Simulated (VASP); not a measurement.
# NbW under changes of volume

One of the cells (13.834 Å³/atom); the others are scaled copies at fixed shape and fractional positions:

```
Nb W
1.0
     2.81920    0.00000    0.00000
    -1.40960    2.44150    0.00000
     0.00000    0.00000    4.01973
Nb W
1 1
Cartesian
  0.0000 1.6277 0.0000
  1.4096 0.8138 2.0099
```

The cell was built by a generator and needn't be a form met in nature.

```yaml
Program: VASP 6.6.1
Functional: PBE
Potentials_or_basis: VASP PAW PBE potentials, release 64 (Nb_sv, W_sv)
Cutoff: 520 eV
k_mesh: 11 × 11 × 7
Occupations: fermi-dirac, width 0.05 eV
Spin: no spin polarisation
```

```tsv
volume (Å³/atom)	energy over the lowest point (meV/atom)	pressure (GPa)
12.749	?	?
13.020	706.59	109.9
13.292	530.37	98.2
13.834	233.14	77.7
14.105	109.21	68.7
14.377	0.00	60.3
```

Question: What does the run at 12.749 Å³/atom give?

Answer: Energy over the lowest point 903.39 meV/atom; pressure 122.6 GPa.

Worked out: A Birch-Murnaghan fit of order 3 (a polynomial in V^(-2/3)) to the other rows has no minimum within the range. It gives 901.76 meV/atom at 12.749 Å³/atom, against the run's 903.39, and -dE/dV = 121.4 GPa, against 122.6.

Energies are extrapolated to zero smearing.

Caveats: the cell as given lies far from equilibrium.

Run times: 6 timed runs behind this (PBE equation of state; inputs of 2 atoms) took 18 to 34 s of wall time each (median 19 s), on one MPI rank of Intel Xeon Platinum 8559C (Emerald Rapids). Launch command: `mpirun -np 1 vasp_std > vasp.out`. The hosts were shared with other jobs.
